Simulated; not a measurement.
# (Ga,In)As: orderings on the zincblende lattice

Small ordered supercells, each relaxed with r2SCAN in a plane-wave code; x is the share of In. They stand for particular orderings, not for the random alloy. No spin polarisation and no zero-point or thermal terms; whether a cell exists isn't addressed.

- InGa3As4 (Amm2, 8 atoms): space group Amm2 (No. 38), orthorhombic; conventional cell a = 4.085 Å, b = 8.179 Å, c = 11.572 Å, 24.16 Å³ an atom. Ga is surrounded by 4 As at 2.47–2.51 Å; Ga is surrounded by 4 As at 2.44–2.51 Å; In is surrounded by 4 As at 2.58–2.60 Å; As is surrounded by 4 Ga at 2.51 Å; As is surrounded by 3 Ga at 2.47 Å and 1 In at 2.60 Å; As is surrounded by 2 Ga at 2.44 Å and 2 In at 2.58 Å.
- InGa3As4 (Pmm2, 8 atoms): space group Pmm2 (No. 25), orthorhombic; conventional cell a = 4.080 Å, b = 8.175 Å, c = 5.779 Å, 24.10 Å³ an atom. Ga has 4 As at 2.46–2.48 Å; As has 3 Ga at 2.45–2.47 Å and 1 In at 2.62 Å; Ga has 4 As at 2.45–2.48 Å; As has 4 Ga at 2.48 Å; In has 4 As at 2.60–2.62 Å; As has 2 Ga at 2.46 Å and 2 In at 2.60 Å.
- InGa2As3 (Imm2, 6 atoms): space group Imm2 (No. 44), orthorhombic; a = 4.101 Å, b = 12.323 Å, c = 5.828 Å in the conventional setting, 24.54 Å³ an atom. Ga has 4 As at 2.45–2.48 Å; As has 3 Ga at 2.46–2.48 Å and 1 In at 2.64 Å; In has 4 As at 2.61–2.64 Å; As has 2 Ga at 2.45 Å and 2 In at 2.61 Å.
- InGaAs2 (P-4m2, 4 atoms): the symmetry is P-4m2 (No. 115, tetragonal); conventional cell a = 4.156 Å, c = 5.914 Å, 25.53 Å³ an atom. Ga is surrounded by 4 As at 2.48 Å; As is surrounded by 2 Ga at 2.48 Å and 2 In at 2.62 Å; In is surrounded by 4 As at 2.62 Å.
- InGaAs2 (P-4m2, 8 atoms): the symmetry is P-4m2 (No. 115, tetragonal); a = 4.156 Å, c = 11.821 Å in the conventional setting, 25.52 Å³ an atom. Ga has 4 As at 2.48–2.49 Å; As has 4 Ga at 2.49 Å; As has 2 Ga at 2.48 Å and 2 In at 2.62 Å; In has 4 As at 2.61–2.62 Å; As has 4 In at 2.61 Å.
- In2GaAs3 (I-4m2, 6 atoms): it is tetragonal, I-4m2 (No. 119); a = 4.207 Å, c = 17.975 Å in the conventional setting, 26.51 Å³ an atom. Ga has 4 As at 2.50 Å; As has 2 Ga at 2.50 Å and 2 In at 2.63 Å; In has 4 As at 2.62–2.63 Å; As has 4 In at 2.62 Å.
- In3GaAs4 (I-42m, 8 atoms): the symmetry is I-42m (No. 121, tetragonal); a = 6.000 Å, c = 11.981 Å in the conventional setting, 26.95 Å³ an atom. Ga has 4 As at 2.47 Å; As has 1 Ga at 2.47 Å and 3 In at 2.63–2.65 Å; In has 4 As at 2.63 Å; In has 4 As at 2.65 Å.

d is direct, i indirect.

| cell | x | volume (Å³/atom) | gap, PBE (eV) | gap, r2SCAN (eV) | gap, HSE06 (eV) |
| --- | --- | --- | --- | --- | --- |
| GaAs (zincblende) | 0 | 22.74 | 0.47 d (Γ) | 0.96 d (Γ) | 1.36 d (Γ) |
| InGa3As4 (Amm2, 8 atoms) | 0.250 | 24.16 | 0.01 i (Σ₀–Γ (0.90) → Γ) | 0.40 d (Γ) | 0.81 d (Γ) |
| InGa3As4 (Pmm2, 8 atoms) | 0.250 | 24.10 | 0.11 d (Γ) | 0.57 d (Γ) | 0.96 d (Γ) |
| InGa2As3 (Imm2, 6 atoms) | 0.333 | 24.54 | 0.05 d (Γ) | 0.51 d (Γ) | 0.88 d (Γ) |
| InGaAs2 (P-4m2, 4 atoms) | 0.500 | 25.53 | 0 | 0.30 d (Γ) | 0.66 d (Γ) |
| InGaAs2 (P-4m2, 8 atoms) | 0.500 | 25.52 | 0 | 0.34 d (Γ) | 0.70 d (Γ) |
| In2GaAs3 (I-4m2, 6 atoms) | 0.667 | 26.51 | 0 | 0.20 d (Γ) | 0.51 d (Γ) |
| In3GaAs4 (I-42m, 8 atoms) | 0.750 | 26.95 | 0 | 0.23 d (Γ) | 0.52 d (Γ) |
| InAs (zincblende) | 1 | 28.50 | 0 | 0.08 d (Γ) | 0.36 d (Γ) |

Against the straight line between the end members the volume departs by -0.1 % (InGa3As4 (Amm2, 8 atoms)), -0.3 % (InGa3As4 (Pmm2, 8 atoms)), -0.5 % (InGa2As3 (Imm2, 6 atoms)), -0.3 % (InGaAs2 (P-4m2, 4 atoms)), -0.4 % (InGaAs2 (P-4m2, 8 atoms)), -0.3 % (In2GaAs3 (I-4m2, 6 atoms)), -0.4 % (In3GaAs4 (I-42m, 8 atoms)).

Problem. Which of the orderings at x = 0.250 has the lowest r2SCAN energy?

Solution. InGa3As4 (Pmm2, 8 atoms); above it InGa3As4 (Amm2, 8 atoms) by 10 meV an atom.

Spin-orbit coupling is left out, which matters wherever the heavy atoms make up the band edges.

Gaps or overlaps of about a tenth of an eV are at the limit of these meshes: between the points read a gap can be smaller or closed.

The meshes of the hybrids are coarse, so their gaps aren't converged to the digits shown.

Time and hardware: 46 timed runs behind this (inputs of 2 to 8 atoms) needed 1.5 s to 13 min of wall time each (median 47 s), on 2 to 4 threads of various AMD EPYC, Arm Neoverse and Intel Xeon processors, plus one NVIDIA H100 GPU for one of the runs. For example: r2SCAN single point (9 runs), 2.1 to 63 s each on 2 to 4 threads; PBE band structure (9 runs), 1.5 to 67 s each on 2 to 4 threads; PBE relaxation (9 runs), 3 s to 2.8 min each on 2 to 4 threads; r2SCAN relaxation (9 runs), 6.6 s to 3.6 min each on 2 to 4 threads; HSE06 single point (9 runs), 36 s to 13 min each on 2 to 4 threads, plus one NVIDIA H100 GPU for one of the runs. Launch command of the longest: `dft run input.yaml --threads 4 --pin off --max-ram 6451MiB --backend cpu --events-out ev --progress --plain --runs-dir out`. Each time covers all that its run computed. The hosts were shared, and the program was a development build.
